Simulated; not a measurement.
## Relaxing In3Co

The calculation used DFT PBE, scalar-relativistic, plane waves, PAW. Cutoff 420 eV, Γ-centred k mesh, Gaussian smearing, no spin polarisation in the final step.

This is the end of a relaxation of cell and atoms.

```
CELL_PARAMETERS angstrom
4.78135 0.00000 0.00000
-2.39067 4.14077 0.00000
0.00000 0.00000 5.00554
ATOMIC_POSITIONS crystal
In 0.00000 0.00000 0.50000
In 0.33333 0.66667 0.00000
In 0.66667 0.33333 0.00000
Co 0.00000 0.00000 0.00000
```

Formation energies are uncorrected and refer to the elements' standard structures at the same level.

Q: What space group does it have?

A: P6/mmm (No. 191). Conventional cell: a = 4.781 Å, c = 5.006 Å. Around In on Wyckoff site b (1 atom of the primitive cell) lie 2 Co at 2.50 Å; In on Wyckoff site c (2 atoms of the primitive cell) has 3 Co at 2.76 Å and 3 In at 2.76 Å; Co is coordinated by 2 In at 2.50 Å and 6 In at 2.76 Å.

Q: How far does it lie from the elements in energy?

A: 0.16 eV/atom.

Q: Is it a metal?

A: Yes, bands cross the Fermi level on the 12×12×10 mesh.

The final run used a 12×12×10 mesh on its 4-atom cell and 0.10 eV smearing. The k mesh leaves about 4 meV/atom of noise in metals. The cell came from a trial start, so In3Co may not exist in this structure.

Cost: 3 runs of about 1.6 core-minutes in all, on AMD EPYC 7B13 (Zen 3) (shared hosts).